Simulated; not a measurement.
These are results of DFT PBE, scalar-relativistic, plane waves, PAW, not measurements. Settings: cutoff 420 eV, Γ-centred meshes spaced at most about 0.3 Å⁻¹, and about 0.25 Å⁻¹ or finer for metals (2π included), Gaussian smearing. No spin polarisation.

Temperature and zero-point effects are left out.

**Question.** Which of these relaxed structures of Sn3TeO2 is the lowest in energy?
A.

```cif
data_structure
_symmetry_space_group_name_H-M 'P6/mmm'
_symmetry_Int_Tables_number 191
_cell_length_a 6.6349
_cell_length_b 6.6349
_cell_length_c 3.3556
_cell_angle_alpha 90.000
_cell_angle_beta 90.000
_cell_angle_gamma 120.000
_cell_volume 127.93
loop_
_atom_site_label
_atom_site_type_symbol
_atom_site_symmetry_multiplicity
_atom_site_Wyckoff_symbol
_atom_site_fract_x
_atom_site_fract_y
_atom_site_fract_z
_atom_site_occupancy
Sn1 Sn 3 g 0.50000 0.50000 0.50000 1
Te1 Te 1 a 0.00000 0.00000 0.00000 1
O1 O 2 c 0.66667 0.33333 0.00000 1
```

B.

```cif
data_structure
_symmetry_space_group_name_H-M 'P-6m2'
_symmetry_Int_Tables_number 187
_cell_length_a 5.2088
_cell_length_b 5.2088
_cell_length_c 6.3320
_cell_angle_alpha 90.000
_cell_angle_beta 90.000
_cell_angle_gamma 120.000
_cell_volume 148.78
loop_
_atom_site_label
_atom_site_type_symbol
_atom_site_symmetry_multiplicity
_atom_site_Wyckoff_symbol
_atom_site_fract_x
_atom_site_fract_y
_atom_site_fract_z
_atom_site_occupancy
Sn1 Sn 1 b 0.00000 0.00000 0.50000 1
Sn2 Sn 1 c 0.33333 0.66667 0.00000 1
Sn3 Sn 1 d 0.33333 0.66667 0.50000 1
Te1 Te 1 a 0.00000 0.00000 0.00000 1
O1 O 2 i 0.66667 0.33333 0.39347 1
```

C.

```cif
data_structure
_symmetry_space_group_name_H-M 'P4/mmm'
_symmetry_Int_Tables_number 123
_cell_length_a 3.1309
_cell_length_b 3.1309
_cell_length_c 13.5554
_cell_angle_alpha 90.000
_cell_angle_beta 90.000
_cell_angle_gamma 90.000
_cell_volume 132.88
loop_
_atom_site_label
_atom_site_type_symbol
_atom_site_symmetry_multiplicity
_atom_site_Wyckoff_symbol
_atom_site_fract_x
_atom_site_fract_y
_atom_site_fract_z
_atom_site_occupancy
Sn1 Sn 2 h 0.50000 0.50000 0.23238 1
Sn2 Sn 1 d 0.50000 0.50000 0.50000 1
Te1 Te 1 a 0.00000 0.00000 0.00000 1
O1 O 2 g 0.00000 0.00000 0.29987 1
```

D.

```cif
data_structure
_symmetry_space_group_name_H-M 'P6/mmm'
_symmetry_Int_Tables_number 191
_cell_length_a 7.4666
_cell_length_b 7.4666
_cell_length_c 3.0750
_cell_angle_alpha 90.000
_cell_angle_beta 90.000
_cell_angle_gamma 120.000
_cell_volume 148.46
loop_
_atom_site_label
_atom_site_type_symbol
_atom_site_symmetry_multiplicity
_atom_site_Wyckoff_symbol
_atom_site_fract_x
_atom_site_fract_y
_atom_site_fract_z
_atom_site_occupancy
Sn1 Sn 3 f 0.50000 0.00000 0.00000 1
Te1 Te 1 b 0.00000 0.00000 0.50000 1
O1 O 2 c 0.33333 0.66667 0.00000 1
```

**Answer.** A. The next of these, D, lies 18 meV/atom higher. Forms: A P6/mmm; D P6/mmm; C P4/mmm; B P-6m2. B holds O–O pairs (shortest 1.35 Å, as in superoxide) (bonds between like non-metal atoms; other contacts aren't counted). All come from invented guesses.

The k mesh leaves some 4 meV/atom of noise in the energy of each metallic cell. No dispersion correction is applied, so the spacing and binding between layers, chains or molecules are poorly described (P4/mmm), and this can change margins and order among such cells. These runs have no spin–orbit coupling, which can matter for Te. Cells relaxed within their symmetry can be saddle points. Some types were kept out of the candidates beforehand, so the set may lack a known form.
